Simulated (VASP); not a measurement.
Input of a VASP 6.6.1 run:

INCAR

```
ALGO     = Fast           # electronic algorithm
EDIFF    = 1E-6           # SCF threshold, eV
EDIFFG   = -0.01          # ionic threshold
ENCUT    = 600            # plane-wave cutoff, eV
GGA      = PE             # functional
IBRION   = 2              # ionic algorithm
ISIF     = 3              # what is computed and relaxed
ISMEAR   = 0              # smearing method
LASPH    = T              # aspherical terms in the spheres
LCHARG   = F              # write CHGCAR
LREAL    = F              # projectors in reciprocal space
LWAVE    = F              # write WAVECAR
NELM     = 100            # most SCF steps
NSW      = 100            # ionic steps
PREC     = Accurate       # precision mode
SIGMA    = 0.1            # smearing width, eV
```

The input KPOINTS:

```
k-points
0
Gamma
  16 16 14
```

Contents of POSCAR:

```
ZrH2
1.0
    2.9903468114      0.0000000000      0.0000000000
    0.0000000000      2.9903468114      0.0000000000
    0.0000000000      0.0000000000      3.1534410391
Zr H
1 2
Direct
    0.5000000000      0.5000000000      0.5000000000
    0.0000000000      0.0000000000      0.5000000000
    0.0000000000      0.0000000000      0.0000000000
```

Potentials or basis: VASP PAW PBE potentials, release 64 (Zr_sv, H).

Run with:

```console
$ cat potpaw_PBE.64/Zr_sv/POTCAR potpaw_PBE.64/H/POTCAR > POTCAR
$ mpirun -np 1 vasp_std > vasp.out
```

What does it give for the band gap on the k mesh?

None (metal or under the smearing width).

Estimate the space group after relaxing (to 0.05 Å).

P4/mmm (No. 123).

Stress tensor (GPa, compression positive):
```
 0.05  0.00  0.00
 0.00  0.05  0.00
 0.00  0.00 -0.07
```

Time and hardware: the PBE cell relaxation behind this (3 atoms in its input) took 7.6 min of wall time on one MPI rank of AMD EPYC 7R13 (Zen 3). The host was shared, so the time is rough.
